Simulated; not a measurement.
Polymorphs of Lu3HfBe4

Method: DFT PBE, scalar-relativistic, plane waves, PAW. All cells share a 420 eV cutoff and Γ-centred k meshes spaced at most about 0.3 Å⁻¹ (about 0.25 or finer for metals, 2π included). No spin polarisation.

Energies over the elements count from the elements' standard structures at the same level, with no fitted energy shifts.

These are static total energies at zero pressure. Larger cells and other orderings weren't all tried, so the list isn't exhaustive. These runs have no spin–orbit coupling, which can matter for Hf.

Invented guesses were relaxed alike, and ends that match in structure were merged. ΔE counts from the first row. Coordination counts all near atoms (those within 1.25 times the shortest distance at each site; a plus sign parts nearer from farther groups; a slash parts the counts of unlike sites).

```csv
#,reached from,type and space group,atoms,Å³/atom,coordination,ΔE (meV/atom),gap on mesh (eV)
1,random cell,Im-3m (No. 229),8,17.3,"Lu 8+6, Hf 8+6, Be 8+6",0,0.00
2,random cell,R3m (No. 160),8,18.2,"Lu 5+4, Hf 3+9, Be 2+1/9",231,0.00
3,Sm3ErS4 type (Pmmm),Pmmm (No. 47),8,19.5,"Lu 2+6/6+2, Hf 6, Be 5/6+2",336,0.00
```

The lowest: Space group Im-3m (No. 229), cubic, a = 6.520 Å. Around Lu lie 8 Be at 2.82 Å, 2 Hf at 3.26 Å and 4 Lu at 3.26 Å; Hf is surrounded by 8 Be at 2.82 Å and 6 Lu at 3.26 Å; Be has 2 Hf at 2.82 Å, 6 Lu at 2.82 Å and 6 Be at 3.26 Å. Its energy over the elements is +0.06 eV/atom. A positive value: parting into the elements would lower its energy. An observed structure of this formula, if there is one, may be missing.

```
Lu Hf Be
1.0
    -3.26008    3.26008    3.26008
     3.26008   -3.26008    3.26008
     3.26008    3.26008   -3.26008
Lu Hf Be
3 1 4
Cartesian
  3.2601 0.0000 0.0000
  0.0000 3.2601 0.0000
  0.0000 0.0000 3.2601
  0.0000 0.0000 0.0000
  1.6300 1.6300 1.6300
  1.6300 1.6300 -1.6300
  1.6300 -1.6300 1.6300
  -1.6300 1.6300 1.6300
```

The second: Space group R3m (No. 160), trigonal, a = 6.461 Å, c = 12.079 Å. Lu has 5 Be at 2.67–2.79 Å, 4 Lu at 3.19–3.27 Å and 3 Hf at 3.42–3.43 Å; Hf has 3 Be at 2.83 Å and 9 Lu at 3.42–3.43 Å; Be on a site of symmetry m is surrounded by 2 Be at 2.12 Å, 1 Be at 2.56 Å, 3 Lu at 2.67–2.70 Å and 1 Hf at 2.83 Å; Be on a site of symmetry 3m has 3 Be at 2.56 Å and 6 Lu at 2.70–2.79 Å. Counting all near atoms, the first has Lu 8+6, Hf 8+6, Be 8+6 and the second has Lu 5+4, Hf 3+9, Be 2+1/9. Cells relaxed within their symmetry can be saddle points.

```yaml
crystal:
  lattice:
    - [3.23068, 1.86523, 4.02622]
    - [-3.23068, 1.86523, 4.02622]
    - [0.00000, -3.73047, 4.02622]
  atoms:
    - { symbol: Lu, position: [0.83465, 0.32804, 0.83465] }
    - { symbol: Lu, position: [0.83465, 0.83465, 0.32804] }
    - { symbol: Lu, position: [0.32804, 0.83465, 0.83465] }
    - { symbol: Hf, position: [0.23845, 0.23845, 0.23845] }
    - { symbol: Be, position: [0.55858, 0.23095, 0.55858] }
    - { symbol: Be, position: [0.55858, 0.55858, 0.23095] }
    - { symbol: Be, position: [0.23095, 0.55858, 0.55858] }
    - { symbol: Be, position: [0.82503, 0.82503, 0.82503] }
```

Some structure types and database cells were kept out of the candidates from the start, so a known form may be missing.
